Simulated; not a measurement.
# Mg₂NiS₃: competing structures

Level of theory: DFT PBE, scalar-relativistic, plane waves, PAW. Settings: cutoff 420 eV, Γ-centred meshes spaced at most about 0.3 Å⁻¹, and about 0.25 Å⁻¹ or finer for metals (2π included), Gaussian smearing. Spin is collinear in cells that carry moments; the others ran without spin or lost their moments.

The zero of energy is the elements' standard structures at the same level; no fitted shifts are applied.

Temperature and zero-point effects are left out. The comparison covers the computed candidates alone. For metals, differences of a few meV/atom aren't resolved. Kohn–Sham gaps at this level usually fall short of measured ones. No Hubbard U is applied to the 3d shell of Ni. The reference form of S is held partly by dispersion forces, which this level lacks. The magnetic state reached may not be the lowest.

Invented guesses were relaxed alike, and ends that match in structure, energy and magnetic state were merged. ΔE counts from the first row. Coordination counts S atoms around Mg and Ni (those within 1.25 times the shortest such distance or 1.15 times the sum of covalent radii). The ends were matched against large subsets of the Crystallography Open Database and the Materials Project, so a missing match doesn't prove that a structure is unreported.

```
#                                        reached from  type and space group  atoms  Å³/atom  coordination  ΔE (meV/atom)  gap on mesh (eV)           moments  in databases
1  a relaxed cell, shaken at random and relaxed again         C2/c (No. 15)     12     16.8    Mg 6, Ni 4              0              0.10              none      no match
2                Mg and Ni ordered on rock salt sites      I4/mmm (No. 139)      6     16.3    Mg 6, Ni 6             23              0.00              none      no match
3                Mg and Ni ordered on rock salt sites       P-3m1 (No. 164)      6     16.6    Mg 6, Ni 6             24              0.20  parallel, 1.3 μB      no match
```

The lowest: Space group C2/c (No. 15), monoclinic, a = 15.135 Å, b = 3.735 Å, c = 7.354 Å, β = 104.1°. Around Mg lie 6 S at 2.45–2.65 Å; Ni has 4 S at 2.27–2.31 Å; around S on a site of symmetry 1 lie 1 Ni at 2.31 Å and 5 Mg at 2.60–2.65 Å; around S on a site of symmetry 2 lie 2 Ni at 2.27 Å and 2 Mg at 2.45 Å. Its energy over the elements is −0.969 eV/atom. A negative formation energy is needed for stability but isn't enough: competing phases decide. An observed structure of this formula, if there is one, may be missing.

```cif
data_structure
_symmetry_space_group_name_H-M 'C2/c'
_symmetry_Int_Tables_number 15
_cell_length_a 15.1354
_cell_length_b 3.7349
_cell_length_c 7.3545
_cell_angle_alpha 90.000
_cell_angle_beta 104.084
_cell_angle_gamma 90.000
_cell_volume 403.25
loop_
_atom_site_label
_atom_site_type_symbol
_atom_site_symmetry_multiplicity
_atom_site_Wyckoff_symbol
_atom_site_fract_x
_atom_site_fract_y
_atom_site_fract_z
_atom_site_occupancy
Mg1 Mg 8 f 0.33742 0.00764 0.66904 1
Ni1 Ni 4 a 0.00000 0.00000 0.50000 1
S1 S 8 f 0.15732 0.00171 0.57843 1
S2 S 4 e 0.00000 0.35546 0.75000 1
```

The second: Space group I4/mmm (No. 139), tetragonal, a = 3.618 Å, c = 14.958 Å. Mg is surrounded by 6 S at 2.46–2.66 Å; Ni is surrounded by 2 S at 2.36 Å and 4 S at 2.56 Å; S on a site of symmetry 4/mmm has 2 Mg at 2.46 Å and 4 Ni at 2.56 Å; around S on a site of symmetry 4mm lie 1 Ni at 2.36 Å and 5 Mg at 2.56–2.66 Å. Counting S atoms around Mg and Ni, the first has Mg 6, Ni 4 and the second has Mg 6, Ni 6. Shaken at random and relaxed again, row 2 falls into row 1, 23 meV/atom lower, so it is a saddle point or a shallow minimum. Cells without such a test can be saddle points.

```cif
data_structure
_symmetry_space_group_name_H-M 'P 1'
_symmetry_Int_Tables_number 1
_cell_length_a 7.9044
_cell_length_b 7.9044
_cell_length_c 7.9044
_cell_angle_alpha 153.537
_cell_angle_beta 153.537
_cell_angle_gamma 37.773
_cell_volume 97.92
loop_
_atom_site_label
_atom_site_type_symbol
_atom_site_fract_x
_atom_site_fract_y
_atom_site_fract_z
_atom_site_occupancy
Mg1 Mg 0.83527 0.83527 0.00000 1
Mg2 Mg 0.16473 0.16473 0.00000 1
Ni1 Ni 0.50000 0.50000 0.00000 1
S1 S 0.00000 0.00000 0.00000 1
S2 S 0.65757 0.65757 0.00000 1
S3 S 0.34243 0.34243 0.00000 1
```

Some types were kept out of the candidates beforehand, so the set may lack a known form.
